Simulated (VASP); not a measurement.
# TlBr in VASP: relaxing the cell with several functionals

Aim: the equilibrium cell of TlBr in the rocksalt structure with PBE, PBEsol and LDA. This is a trial cell built on a prototype, not taken from a measured structure, and it needn't be the compound's ground state.

Code: VASP 6.6.1. PAW datasets, plane waves, zero pressure. Values at 0 K without nuclear motion; spin polarisation is off, and the phase may be a hypothetical one.

### 1 The system as given

It is cubic, Fm-3m (No. 225); conventional cell a = 5.413 Å, 19.82 Å³ an atom. Near Tl stand 6 Br at 2.71 Å; near Br stand 6 Tl at 2.71 Å.

The structure in full:

```xyz
2
Lattice="0.0000 2.7065 2.7065 2.7065 0.0000 2.7065 2.7065 2.7065 0.0000" Properties=species:S:1:pos:R:3 pbc="T T T"
Tl    0.0000    0.0000    0.0000
Br    2.7065    2.7065    2.7065
```

### 2 PBE: cell and atoms

The input, INCAR:

```
ENCUT = 600.000000
SIGMA = 0.020000
EDIFF = 1.00e-07
EDIFFG = -5.00e-03
GGA = PE
PREC = Accurate
IBRION = 2
ISIF = 3
ISMEAR = -1
NBANDS = 17
NELM = 120
NSW = 40
LASPH = .TRUE.
LCHARG = .FALSE.
LWAVE = .FALSE.
LREAL = .FALSE.
```

The input, KPOINTS:

```
KPOINTS created by Atomic Simulation Environment
0
Gamma
8 8 8
0 0 0
```

The input, POSCAR:

```
Tl Br
 1.0000000000000000
     0.0000000000000000    2.7064580000000000    2.7064580000000000
     2.7064580000000000    0.0000000000000000    2.7064580000000000
     2.7064580000000000    2.7064580000000000    0.0000000000000000
 Tl  Br
   1   1
Cartesian
  0.0000000000000000  0.0000000000000000  0.0000000000000000
  2.7064580000000000  2.7064580000000000  2.7064580000000000
```

Potentials: the recommended PBE PAW datasets, 20 valence electrons in the neutral cell.

Launch:

```sh
mpirun -np 1 vasp_std
```

After this run come: PBEsol: cell and atoms; Relaxing with LDA.

**Question.** What will these runs give? Wanted: for each run, a; volume; space group.

The runs gave:

```
 level  a (Å)  volume (Å³/atom)  space group
   PBE  6.772            38.822        Fm-3m
PBEsol  6.560            35.288        Fm-3m
   LDA  6.427            33.178        Fm-3m
```

The PBE run changed the volume by +95.8 % from its own start of 19.82 Å³/atom. The volume spreads over 17.0 %, from LDA to PBE. LDA's volume lies 14.5 % below PBE's.

Wall times with 2 atoms in the input: LDA relaxation, 23 s; PBEsol relaxation, 36 s; PBE relaxation, 1.7 min. They ran on one MPI rank of Intel Xeon Platinum 8488C. This isn't a like-for-like benchmark. The hosts were shared with other jobs, which can slow a run.
